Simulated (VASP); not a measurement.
# CaO in VASP: work function with PBE

Aim: the work function of CaO with PBE.

Program: VASP 6.6.1. These are calculated values, not measurements. Logs are shortened: lines on timing, memory, paths and dates and some standing lists are left out, and cuts for length are marked.

## (1) Starting point

The cell holds a slab with vacuum, 4 atoms: a = 3.421 Å, b = 3.421 Å, c = 16.419 Å, α = 90.00°, β = 90.00°, γ = 90.00°.

The cell was built by a generator and needn't be a form met in nature.

## (2) Work function, PBE

The input, INCAR:

```
PREC     = Accurate       # precision mode
ENCUT    = 520            # plane-wave cutoff, eV
EDIFF    = 1E-6           # SCF threshold, eV
ISMEAR   = 0              # smearing method
SIGMA    = 0.03           # smearing width, eV
LREAL    = False          # projectors in reciprocal space
LASPH    = True           # aspherical terms in the spheres
NELM     = 100            # most SCF steps
ALGO     = Fast           # electronic algorithm
ISIF     = 2              # what is computed and relaxed
LWAVE    = False          # write WAVECAR
LCHARG   = True           # write CHGCAR
LDIPOL   = True         
IDIPOL   = 3            
DIPOL    = 0.5 0.5 0.500
GGA      = PE             # functional
LVHAR    = True         
LVACPOTAV= True         
KPAR     = 2
```

The input, KPOINTS:

```
Automatic mesh
0
Gamma
  8 8 1
```

The input, POSCAR:

```
CaO                                     
1.0
    3.4209260200      0.0000000000      0.0000000000
    0.0000000000      3.4209260200      0.0000000000
    0.0000000000      0.0000000000     16.4189600000
  Ca              O             
     2     2
Direct
     0.0000000000000000    0.0000000000000000    0.4284502258295445
     0.5000000000000000    0.5000000000000000    0.5715497741704555
     0.5000000000000000    0.5000000000000000    0.4303382076098610
     0.0000000000000000    0.0000000000000000    0.5696617923901390
```

Potentials or basis: VASP PAW PBE potentials, release 64 (Ca_sv, O).

Launch:

```
$ cat potpaw_PBE.64/Ca_sv/POTCAR potpaw_PBE.64/O/POTCAR > POTCAR
$ mpirun -np 2 vasp_std > vasp.out
```

OUTCAR:

```text
PREC = Accurate
   ENCUT = 520
   EDIFF = 1E-6
   ISMEAR = 0
   LREAL = False
   LASPH = True
   NELM = 100
   ISIF = 2
   GGA = PE

 ion  position               nearest neighbor table
   1  0.000  0.000  0.428-   4 2.32   3 2.42   3 2.42   3 2.42   3 2.42
   2  0.500  0.500  0.572-   3 2.32   4 2.42   4 2.42   4 2.42   4 2.42
   3  0.500  0.500  0.430-   2 2.32   1 2.42   1 2.42   1 2.42   1 2.42
   4  0.000  0.000  0.570-   1 2.32   2 2.42   2 2.42   2 2.42   2 2.42

  LATTYP: Found a simple tetragonal cell.
 ALAT       =     3.4209260200
 C/A-ratio  =     4.7995659374

  Lattice vectors:

 A1 = (   3.4209260200,   0.0000000000,   0.0000000000)
 A2 = (   0.0000000000,   3.4209260200,   0.0000000000)
 A3 = (   0.0000000000,   0.0000000000,  16.4189600000)

Analysis of symmetry for initial positions (statically):
=====================================================================
 Subroutine PRICEL returns:
 Original cell was already a primitive cell.

 Routine SETGRP: Setting up the symmetry group for a
 simple tetragonal supercell.

 Subroutine GETGRP returns: Found 16 space group operations
 (whereof  8 operations were pure point group operations)
 out of a pool of 16 trial point group operations.

The static configuration has the point symmetry C_4v.
 The point group associated with its full space group is D_4h.

Analysis of symmetry for dynamics (positions and initial velocities):
=====================================================================
 Subroutine PRICEL returns:
 Original cell was already a primitive cell.

 Routine SETGRP: Setting up the symmetry group for a
 simple tetragonal supercell.

 Subroutine GETGRP returns: Found 16 space group operations
 (whereof  8 operations were pure point group operations)
 out of a pool of 16 trial point group operations.

The dynamic configuration has the point symmetry C_4v.
 The point group associated with its full space group is D_4h.

 Subroutine INISYM returns: Found 16 space group operations
 (whereof  8 operations are pure point group operations),
 and found     1 'primitive' translations

----------------------------------------------------------------------------------------

                                     Primitive cell

  volume of cell :     192.1467

  direct lattice vectors                    reciprocal lattice vectors
     3.420926020  0.000000000  0.000000000     0.292318511  0.000000000  0.000000000
     0.000000000  3.420926020  0.000000000     0.000000000  0.292318511  0.000000000
     0.000000000  0.000000000 16.418960000     0.000000000  0.000000000  0.060905197

  length of vectors
     3.420926020  3.420926020 16.418960000     0.292318511  0.292318511  0.060905197

  position of ions in fractional coordinates (direct lattice)
     0.000000000  0.000000000  0.428450226
     0.500000000  0.500000000  0.571549774
     0.500000000  0.500000000  0.430338208
     0.000000000  0.000000000  0.569661792

  ion indices of the primitive-cell ions
   primitive index   ion index
                 1           1
                 2           2
                 3           3
                 4           4

----------------------------------------------------------------------------------------

 KPOINTS: Automatic mesh

Automatic generation of k-mesh.
 Grid dimensions read from file:
 generate k-points for:    8    8    1

 Generating k-lattice:

  Cartesian coordinates                     Fractional coordinates (reciprocal lattice)
     0.036539814  0.000000000  0.000000000     0.125000000  0.000000000  0.000000000
     0.000000000  0.036539814  0.000000000     0.000000000  0.125000000  0.000000000
     0.000000000  0.000000000  0.060905197     0.000000000  0.000000000  1.000000000

  Length of vectors
     0.036539814  0.036539814  0.060905197

  Shift w.r.t. Gamma in fractional coordinates (k-lattice)
     0.000000000  0.000000000  0.000000000

 Subroutine IBZKPT returns following result:
 ===========================================

 Found     15 irreducible k-points:

 Following reciprocal coordinates:
            Coordinates               Weight
  0.000000  0.000000  0.000000      1.000000
  0.125000  0.000000  0.000000      4.000000
  0.250000  0.000000  0.000000      4.000000
  0.375000  0.000000  0.000000      4.000000
  0.500000  0.000000  0.000000      2.000000
  0.125000  0.125000  0.000000      4.000000
  0.250000  0.125000  0.000000      8.000000
  0.375000  0.125000  0.000000      8.000000
  0.500000  0.125000  0.000000      4.000000
  0.250000  0.250000  0.000000      4.000000
  0.375000  0.250000  0.000000      8.000000
  0.500000  0.250000  0.000000      4.000000
  0.375000  0.375000  0.000000      4.000000
  0.500000  0.375000  0.000000      4.000000
  0.500000  0.500000  0.000000      1.000000
   k-points           NKPTS =     15   k-points in BZ     NKDIM =     15   number of bands    NBANDS=     20
   number of dos      NEDOS =    301   number of ions     NIONS =      4
   total plane-waves  NPLWV =  98784
   dimension x,y,z NGX =    28 NGY =   28 NGZ =  126
   dimension x,y,z NGXF=    56 NGYF=   56 NGZF=  252
   ions per type =               2   2
   NGX,Y,Z   is equivalent  to a cutoff of  13.61, 13.61, 12.76 a.u.
   NGXF,Y,Z  is equivalent  to a cutoff of  27.21, 27.21, 25.52 a.u.
 SYSTEM =  unknown system
   PREC   = accura    normal or accurate (medium, high low for compatibility)
   ISTART =      0    job   : 0-new  1-cont  2-samecut
   ICHARG =      2    charge: 1-file 2-atom 10-const
   ISPIN  =      1    spin polarized calculation?
   LNONCOLLINEAR =      F non collinear calculations
   LSORBIT =      F    spin-orbit coupling
   LASPH  =      T    aspherical Exc in radial PAW
   ENCUT  =  520.0 eV  38.22 Ry    6.18 a.u.   6.36  6.36 30.53*2*pi/ulx,y,z
   NELM   =    100;   NELMIN=  2; NELMDL= -5     # of ELM steps
   EDIFF  = 0.1E-05   stopping-criterion for ELM
   LREAL  =      F    real-space projection
   EDIFFG = 0.1E-04   stopping-criterion for IOM
   NSW    =      0    number of steps for IOM
   IBRION =     -1    ionic relax: 0-MD 1-quasi-New 2-CG
   NFREE  =      0    steps in history (QN), initial steepest desc. (CG)
   ISIF   =      2    stress and relaxation
   ISYM   =      2    0-nonsym 1-usesym 2-fastsym
   POTIM  = 0.5000    time-step for ionic-motion
   TEBEG  =    0.0;   TEEND  =   0.0 temperature during run
   PSTRESS=    0.0 pullay stress
   NELECT =      32.0000    total number of electrons
   NUPDOWN=      -1.0000    fix difference up-down
   EMIN   =  10.00;   EMAX   =-10.00  energy-range for DOS
   EFERMI =   0.00;   METHOD = LEGACY
   ISMEAR =     0;   SIGMA  =   0.03  broadening in eV -4-tet -1-fermi 0-gaus
   EFERMI_NEDOS =   21; number of points for ismear=-14 and -15
   IALGO  =     68    algorithm
   IMIX   =      4    mixing-type and parameters
     AMIX     =   0.40;   BMIX     =  1.00
     AMIX_MAG =   1.60;   BMIX_MAG =  1.00
  volume/ion in A,a.u.               =      48.04       324.17
  Fermi-wavevector in a.u.,A,eV,Ry     =   0.900701  1.702077 11.037886  0.811262
  Thomas-Fermi vector in A             =   2.023691
   LORBIT       =      0    0 simple, 1 ext, 2 COOP (PROOUT), +10 PAW based schemes
   GGA     = PE    functional components
   LHFCALC =     F    Hartree Fock is set to
   AEXX    =    0.0000 exact exchange contribution
   IVDW    =     0    specifies the selected vdW correction
   LEPSILON=     F    determine dielectric tensor
   LRPA    =     F    only Hartree local field effects (RPA)
 non-spin polarized calculation
 RMM-DIIS sequential band-by-band and
 Gauss-broadening in eV      SIGMA  =   0.03
  energy-cutoff  :      520.00
  volume of cell :      192.15
 maximum number of plane-waves:      5208
 NGX is ok and might be reduce to    28
   NGX = 13   NGY = 13   NGZ = 61

 dipolmoment           0.000000      0.000000      0.000000 electrons x Angstroem

 number of electron      31.9999990 magnetization

 dipolmoment           0.000000      0.000000     -0.000000 electrons x Angstroem

 Free energy of the ion-electron system (eV)
  ---------------------------------------------------
  ext. energy  EPLUGINS =         0.00000000
  ---------------------------------------------------
  free energy    TOTEN  =       -24.70207641 eV

  energy without entropy =      -24.70207641  energy(sigma->0) =      -24.70207641

 E-fermi :  -1.8931     XC(G=0):  -3.8830

 val. band max:       -2.0546610477   @ k =   0.0000   0.0000   0.0000
 cond. band min:       0.5230360330   @ k =   0.0000   0.0000   0.0000
 fundamental gap:      2.5776970807
 Fermi energy:        -1.8930940507

 k-point     1 :       0.0000    0.0000    0.0000
  band No.  band energies     occupation
      1     -40.1868      2.00000
      2     -40.1165      2.00000
      3     -21.5797      2.00000
      4     -21.2631      2.00000
      5     -21.0871      2.00000
      6     -21.0871      2.00000
[... 12 lines left out ...]
     19       1.9080      0.00000
     20       3.2594      0.00000

 k-point     2 :       0.1250    0.0000    0.0000
  band No.  band energies     occupation
      1     -40.1797      2.00000
      2     -40.1146      2.00000
      3     -21.5852      2.00000
      4     -21.3362      2.00000
      5     -21.1031      2.00000
      6     -21.0751      2.00000
[... 12 lines left out ...]
     19       2.3029      0.00000
     20       3.5571      0.00000

 k-point     3 :       0.2500    0.0000    0.0000
  band No.  band energies     occupation
      1     -40.1612      2.00000
      2     -40.1113      2.00000
      3     -21.6263      2.00000
      4     -21.5165      2.00000
      5     -21.1681      2.00000
      6     -21.1293      2.00000
[... 12 lines left out ...]
     19       4.3090      0.00000
     20       4.4624      0.00000

 k-point     4 :       0.3750    0.0000    0.0000
  band No.  band energies     occupation
      1     -40.1388      2.00000
      2     -40.1118      2.00000
      3     -21.7171      2.00000
      4     -21.6891      2.00000
      5     -21.2169      2.00000
      6     -21.1612      2.00000
[... 12 lines left out ...]
     19       4.3719      0.00000
     20       5.0999      0.00000

 k-point     5 :       0.5000    0.0000    0.0000
  band No.  band energies     occupation
      1     -40.1207      2.00000
      2     -40.1207      2.00000
      3     -21.7622      2.00000
      4     -21.7622      2.00000
      5     -21.1972      2.00000
      6     -21.1972      2.00000
[... 12 lines left out ...]
     19       4.8616      0.00000
     20       4.9329      0.00000
[... 146 lines left out ...]
      6     -21.2274      2.00000
[... 12 lines left out ...]
     19       4.0567      0.00000
     20       4.0809      0.00000

 k-point    13 :       0.3750    0.3750    0.0000
  band No.  band energies     occupation
      1     -40.1064      2.00000
      2     -40.0960      2.00000
      3     -21.5329      2.00000
      4     -21.4357      2.00000
      5     -21.3514      2.00000
      6     -21.2502      2.00000
[... 12 lines left out ...]
     19       3.8534      0.00000
     20       4.2308      0.00000

 k-point    14 :       0.5000    0.3750    0.0000
  band No.  band energies     occupation
      1     -40.0970      2.00000
      2     -40.0970      2.00000
      3     -21.4751      2.00000
      4     -21.4751      2.00000
      5     -21.2998      2.00000
      6     -21.2998      2.00000
[... 12 lines left out ...]
     19       4.4210      0.00000
     20       4.8120      0.00000

 k-point    15 :       0.5000    0.5000    0.0000
  band No.  band energies     occupation
      1     -40.0929      2.00000
      2     -40.0929      2.00000
      3     -21.3959      2.00000
      4     -21.3959      2.00000
      5     -21.3521      2.00000
      6     -21.3521      2.00000
[... 12 lines left out ...]
     19       4.5925      0.00000
     20       4.6382      0.00000

------------------------ aborting loop because EDIFF is reached ----------------------------------------

  FORCE on cell =-STRESS in cart. coord.  units (eV):
  Direction    XX          YY          ZZ          XY          YZ          ZX
  --------------------------------------------------------------------------------------
  -------------------------------------------------------------------------------------
  Total       -2.6371875     -2.6371875     -0.0614940      0.0000000      0.0000000     -0.0000000
  in kB      -21.9896637    -21.9896637     -0.5127555      0.0000000      0.0000000     -0.0000000
  external PRESSURE =     -14.8306943 kB  Pullay stress =       0.0000000 kB

 VOLUME and BASIS-vectors are now :
 -----------------------------------------------------------------------------
  energy-cutoff  :      520.00
  volume of cell :      192.15
      direct lattice vectors                 reciprocal lattice vectors
     3.420926020  0.000000000  0.000000000     0.292318511  0.000000000  0.000000000
     0.000000000  3.420926020  0.000000000     0.000000000  0.292318511  0.000000000
     0.000000000  0.000000000 16.418960000     0.000000000  0.000000000  0.060905197

 POSITION                                       TOTAL-FORCE (eV/Angst)
 -----------------------------------------------------------------------------------
      0.00000      0.00000      7.03471        -0.000000      0.000000      0.004421
      1.71046      1.71046      9.38425        -0.000000     -0.000000     -0.004421
      1.71046      1.71046      7.06571         0.000000      0.000000     -0.006485
      0.00000      0.00000      9.35325        -0.000000      0.000000      0.006485
 -----------------------------------------------------------------------------------
    total drift:                                0.000000      0.000000      0.000000

  FREE ENERGIE OF THE ION-ELECTRON SYSTEM (eV)
  ---------------------------------------------------
  free  energy   TOTEN  =       -24.7020764084 eV

  energy  without entropy=      -24.7020764084  energy(sigma->0) =      -24.70207641

 vacuum level on the upper side and lower side of the slab         1.851         1.851
```

Run time: 51 s. Hardware: 2 MPI ranks of AMD EPYC 9R14 (Zen 4), shared host; peak memory 0.3 GiB.

What came out:

```yaml
Free_energy: -24.7021 eV
Largest_force: 0.006 eV/Å
Band_gap_on_the_k_mesh: 2.58 eV, direct
Ionisation_potential_of_the_upper_face: 3.91 eV
```

Forces on the atoms (eV/Å):
```
Ca   0.000  0.000  0.004
Ca   0.000  0.000 -0.004
O    0.000  0.000 -0.006
O    0.000  0.000  0.006
```

PBE gaps usually lie below the measured ones, often by a third to a half.
